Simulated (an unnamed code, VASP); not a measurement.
## LiCl in VASP and in the unnamed code

```
Li Cl
1.0
    -0.03032    2.74002    2.75002
     2.67503    0.04490    2.67480
     2.71818    2.70794    0.00176
Li Cl
1 1
Direct
  0.96170 0.01480 0.99282
  0.49028 0.46342 0.55358
```

The cell was built by a generator and needn't be a form met in nature.

Alike in both runs: task single point; functional LDA; k mesh 6 × 6 × 6; no spin polarisation.

|  | VASP | unnamed code |
| --- | --- | --- |
| version | VASP 6.6.1 | unnamed code |
| potentials or method | VASP PAW LDA potentials, release 64 (Li_sv, Cl) | PAW plane waves |
| plane-wave cutoff (eV) | 520 | 420 |
| occupations | fermi-dirac, width 0.1 eV | fermi-dirac |
| valence electrons in the cell | 10 | 10 |

|  | VASP | unnamed code | unnamed code less VASP |
| --- | --- | --- | --- |
| gap on the k mesh at the Fermi level (eV) | 5.07 | 5.05 | -0.016 |
| rms of the force components (eV/Å) | 0.020 | 0.019 | -0.0011 |

Atom by atom the forces differ by 0.001 eV/Å (rms over components).

 As with any semilocal functional, this LDA gap is likely too small.
